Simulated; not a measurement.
**Property card for Ti₂WN₃**

Theory: DFT PBE, scalar-relativistic, plane waves, PAW.

Plane waves to 420 eV, a k mesh through Γ of 12×12×6 on the computed 6-atom cell and Gaussian smearing (0.10 eV); no spin polarisation.

The structure is relaxed at this level of theory with its symmetry kept, and needn't be the ground state of this composition.

Space group P-3m1 (No. 164), trigonal, a = 2.974 Å, c = 7.661 Å. Ti is surrounded by 6 N at 2.09–2.15 Å, 9 Ti at 2.94–2.97 Å and 3 W at 3.14 Å; around W lie 6 N at 2.18 Å, 6 W at 2.97 Å and 6 Ti at 3.14 Å; around N on a site of symmetry 3m lie 3 Ti at 2.15 Å and 3 W at 2.18 Å; N on a site of symmetry -3m has 6 Ti at 2.09 Å.

* Volume per atom: 66.0 bohr³
* Formation energy from the elements' standard states (uncorrected): -1.105 eV/atom
* Kohn–Sham band gap: none (metal)
* Density of states at the Fermi level: 3.2 states/eV per cell
* Orbital (Löwdin) character within 0.5 eV of the Fermi level: Ti 3d 53 %, W 5d 30 %, N 2p 14 %
* Bader charge by site (e): Ti (2 in the cell) 1.73, W (1 in the cell) 1.67, N (2 in the cell) -1.68, N (1 in the cell) -1.77

Spin-orbit coupling is left out, which matters for the bands of heavy elements.

A magnetic start lost its moments in a first run, so spin was left out; other magnetic orders weren't tried.

Another cell of Ti2WN3 relaxed alike, in R32, lies 46 meV/atom lower, so this cell isn't the stable form at this level.

The cell was found from a structure generator's guess, not taken from experiment. Löwdin shares on free-atom orbitals overweight diffuse shells.

Wall times with 6 atoms in the input, where recorded: PBE single point (2 runs), 13 to 81 s each; PBE cell relaxation (2 runs), 59 s to 3.2 min each. They ran on one thread of Arm Neoverse V1. Launch command: `dft run input.yaml --threads 1 --pin off --max-ram 2560MiB --backend cpu --events-out ev --progress --plain --runs-dir out`. Each time covers all that its run computed. The hosts were shared, and the program was a development build.
